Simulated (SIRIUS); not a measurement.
# NbW under changes of volume

One of the cells (19.619 Å³/atom); the others are scaled copies at fixed shape and fractional positions:

```
Nb W
1.0
     0.00000    2.69708    2.69708
     2.69708    0.00000    2.69708
     2.69708    2.69708    0.00000
Nb W
1 1
Direct
  0.00000 0.00000 0.00000
  0.50000 0.50000 0.50000
```

The cell was built by a generator and needn't be a form met in nature.

```yaml
Program: SIRIUS 7.10.0
Functional: PBE
Potentials_or_basis: PseudoDojo 0.4.1 PBE standard (scalar relativistic)
Cutoff: 1127 eV
Density_cutoff: 4507 eV
k_mesh: 9 × 9 × 9
Occupations: fermi-dirac, width 0.05 eV
Spin: no spin polarisation
```

```tsv
volume (Å³/atom)	energy over the lowest point (meV/atom)	pressure (GPa)
18.081	36.60	12.0
18.465	13.28	7.6
18.850	0.07	3.6
19.619	0.00	-3.2
20.004	11.45	-6.2
20.389	?	?
```

What does the run at 20.389 Å³/atom give?

Energy over the lowest point 29.55 meV/atom; pressure -8.8 GPa.

Worked out: A Birch-Murnaghan fit of order 3 (a polynomial in V^(-2/3)) to the other rows has its minimum at 19.23 Å³/atom with B0 = V·E''(V) = 171 GPa and B' = 4.3. It gives 29.53 meV/atom at 20.389 Å³/atom, against the run's 29.55, and -dE/dV = -8.8 GPa, against -8.8.

Energies are extrapolated to zero smearing.

Cost: 6 timed runs behind this (PBE single point; inputs of 2 atoms) needed 74 to 79 s of wall time each (median 76 s), on one thread of Arm Neoverse V1. The hosts were shared, so the times are rough.
